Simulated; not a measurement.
A relaxation computed with an electronic-structure code, from input to last step.

```yaml
crystal:
  lattice:
    - [5.907232974, 0.0, 0.0]
    - [0.0, 5.907232974, 0.0]
    - [0.0, 0.0, 5.907232974]
  atoms:
    - { symbol: "Y", position: [0.0, 0.5, 0.25] }
    - { symbol: "Y", position: [0.0, 0.5, 0.75] }
    - { symbol: "Y", position: [0.25, 0.0, 0.5] }
    - { symbol: "Y", position: [0.75, 0.0, 0.5] }
    - { symbol: "Y", position: [0.5, 0.75, 0.0] }
    - { symbol: "Y", position: [0.5, 0.25, 0.0] }
    - { symbol: Sc, position: [0.0, 0.0, 0.0] }
    - { symbol: Sc, position: [0.5, 0.5, 0.5] }
basis:
  ecutwfc: 420
kpoints:
  mp_grid: { grid: [4, 4, 4] }
hamiltonian:
  xc: pbe
scf:
  occupations: { method: gaussian, width: 0.1 }
  lower_state_search: "off"
output:
  forces: true
  stress: true
  eigenvalues: true
relax:
  adjacent_minimum: "off"
  f_tol: 0.04
  max_steps: 70
  cell: { stress_tol: 0.4 }
```

```bash
dft run input.yaml --threads 1 --pin off --max-ram 2560MiB --backend cpu --events-out ev --progress --plain --runs-dir out
```

All numbers below come from an electronic-structure code, DFT PBE, scalar-relativistic, plane waves, PAW.

Of 5 frames 5 are shown, positions in Å and forces in eV/Å; the SCF threshold varies from step to step. Steps run on the plane waves of an earlier cell, with a Pulay correction in the pressure. The basis is chosen afresh for the last frame, the zero of the energies, and at times for earlier ones too; energy and pressure step there, also at an unchanged geometry.

```xyz
8
Lattice="5.9072 0.0000 0.0000 0.0000 5.9072 0.0000 0.0000 0.0000 5.9072" Properties=species:S:1:pos:R:3:forces:R:3 pbc="T T T" step=1 free_energy_over_end_meV_per_atom=181.01 pressure_GPa=10.75
Y     0.0000    2.9536    1.4768    0.0000    0.0000    0.0000
Y     0.0000    2.9536    4.4304    0.0000    0.0000    0.0000
Y     1.4768    0.0000    2.9536    0.0000    0.0000    0.0000
Y     4.4304    0.0000    2.9536    0.0000    0.0000    0.0000
Y     2.9536    4.4304    0.0000    0.0000    0.0000    0.0000
Y     2.9536    1.4768    0.0000    0.0000    0.0000    0.0000
Sc    0.0000    0.0000    0.0000    0.0000    0.0000    0.0000
Sc    2.9536    2.9536    2.9536    0.0000    0.0000    0.0000
8
Lattice="6.1986 0.0000 0.0000 0.0000 6.1986 0.0000 0.0000 0.0000 6.1986" Properties=species:S:1:pos:R:3:forces:R:3 pbc="T T T" step=2 free_energy_over_end_meV_per_atom=19.13 pressure_GPa=2.91
Y     0.0000    3.0993    1.5496    0.0000    0.0000    0.0000
Y     0.0000    3.0993    4.6489    0.0000    0.0000    0.0000
Y     1.5496    0.0000    3.0993    0.0000    0.0000    0.0000
Y     4.6489    0.0000    3.0993    0.0000    0.0000    0.0000
Y     3.0993    4.6489    0.0000    0.0000    0.0000    0.0000
Y     3.0993    1.5496    0.0000    0.0000    0.0000    0.0000
Sc    0.0000    0.0000    0.0000    0.0000    0.0000    0.0000
Sc    3.0993    3.0993    3.0993    0.0000    0.0000    0.0000
8
Lattice="6.3222 0.0000 0.0000 0.0000 6.3222 0.0000 0.0000 0.0000 6.3222" Properties=species:S:1:pos:R:3:forces:R:3 pbc="T T T" step=3 free_energy_over_end_meV_per_atom=0.69 pressure_GPa=0.44
Y     0.0000    3.1611    1.5805    0.0000    0.0000    0.0000
Y     0.0000    3.1611    4.7416    0.0000    0.0000    0.0000
Y     1.5805    0.0000    3.1611    0.0000    0.0000    0.0000
Y     4.7416    0.0000    3.1611    0.0000    0.0000    0.0000
Y     3.1611    4.7416    0.0000    0.0000    0.0000    0.0000
Y     3.1611    1.5805    0.0000    0.0000    0.0000    0.0000
Sc    0.0000    0.0000    0.0000    0.0000    0.0000    0.0000
Sc    3.1611    3.1611    3.1611    0.0000    0.0000    0.0000
8
Lattice="6.3452 0.0000 0.0000 0.0000 6.3452 0.0000 0.0000 0.0000 6.3452" Properties=species:S:1:pos:R:3:forces:R:3 pbc="T T T" step=4 free_energy_over_end_meV_per_atom=0.21 pressure_GPa=0.02
Y     0.0000    3.1726    1.5863    0.0000    0.0000    0.0000
Y     0.0000    3.1726    4.7589    0.0000    0.0000    0.0000
Y     1.5863    0.0000    3.1726    0.0000    0.0000    0.0000
Y     4.7589    0.0000    3.1726    0.0000    0.0000    0.0000
Y     3.1726    4.7589    0.0000    0.0000    0.0000    0.0000
Y     3.1726    1.5863    0.0000    0.0000    0.0000    0.0000
Sc    0.0000    0.0000    0.0000    0.0000    0.0000    0.0000
Sc    3.1726    3.1726    3.1726    0.0000    0.0000    0.0000
8
Lattice="6.3452 0.0000 0.0000 0.0000 6.3452 0.0000 0.0000 0.0000 6.3452" Properties=species:S:1:pos:R:3:forces:R:3 pbc="T T T" step=5 free_energy_over_end_meV_per_atom=0.00 pressure_GPa=0.02
Y     0.0000    3.1726    1.5863    0.0000    0.0000    0.0000
Y     0.0000    3.1726    4.7589    0.0000    0.0000    0.0000
Y     1.5863    0.0000    3.1726    0.0000    0.0000    0.0000
Y     4.7589    0.0000    3.1726    0.0000    0.0000    0.0000
Y     3.1726    4.7589    0.0000    0.0000    0.0000    0.0000
Y     3.1726    1.5863    0.0000    0.0000    0.0000    0.0000
Sc    0.0000    0.0000    0.0000    0.0000    0.0000    0.0000
Sc    3.1726    3.1726    3.1726    0.0000    0.0000    0.0000
```

The start puts this composition into another compound's structure type, which needn't suit it. At the end the space group is Pm-3n (tolerance 0.05 Å).

Time: 30 s on 1 thread of Arm Neoverse V2 (shared host), peak memory 0.51 GiB.

The k mesh is coarse. Spin polarisation was left out, and a magnetic state may lie lower.